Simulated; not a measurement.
## CuO: all-electron results

```
CELL_PARAMETERS angstrom
0.00000 2.26180 2.26180
2.26180 0.00000 2.26180
2.26180 2.26180 0.00000
ATOMIC_POSITIONS crystal
Cu 0.00000 0.00000 0.00000
O 0.25000 0.25000 0.25000
```

Atom numbers follow the list: Cu1, O2.

The structure comes from a relaxation in the same program, started in the zincblende type, and has space group F-43m. Whether it is a known phase or the ground state wasn't checked.

Methods: DFT, PBE, all-electron LAPW, scalar-relativistic; DFT, PBE, PAW with the program's default frozen-core files, scalar-relativistic.

For LAPW: a Γ-centred 16×16×16 k mesh, Fermi–Dirac smearing of 0.05 eV, basis error target 1 meV/atom, no spin polarisation. PAW takes a cutoff of 420 eV at this cell. The runs share mesh, smearing and spin set-up. Values come from LAPW unless marked.

* Band gap: none: with an odd electron count and no spin polarisation the bands can't all be full, a metal in this set-up (spin order or a larger cell could open a gap)
* Density of states at the Fermi level (0.2 eV bin): 2.56 states/eV per cell
* Löwdin charges (with 0.15 e of the cell spilling out of the atomic basis, so their sizes and signs hang on that basis): Cu1 1.11, O2 -0.96 e
* Bader charges (from the PAW run): Cu1 +1.02, O2 -1.02 e
* Volume per atom: 78.1 bohr³
* Pressure at this cell: 0.05 GPa

Of two timed runs behind this (inputs of 2 atoms), the shorter took 22 s of wall time and the longer 57 s, on one thread of AMD EPYC 7R43 (Zen 3). Launch command: `dft run input.yaml --threads 1 --pin off --max-ram 2048MiB --backend cpu --events-out ev --progress --plain --runs-dir out`. The hosts were shared, so the times are rough. The program was a development build.
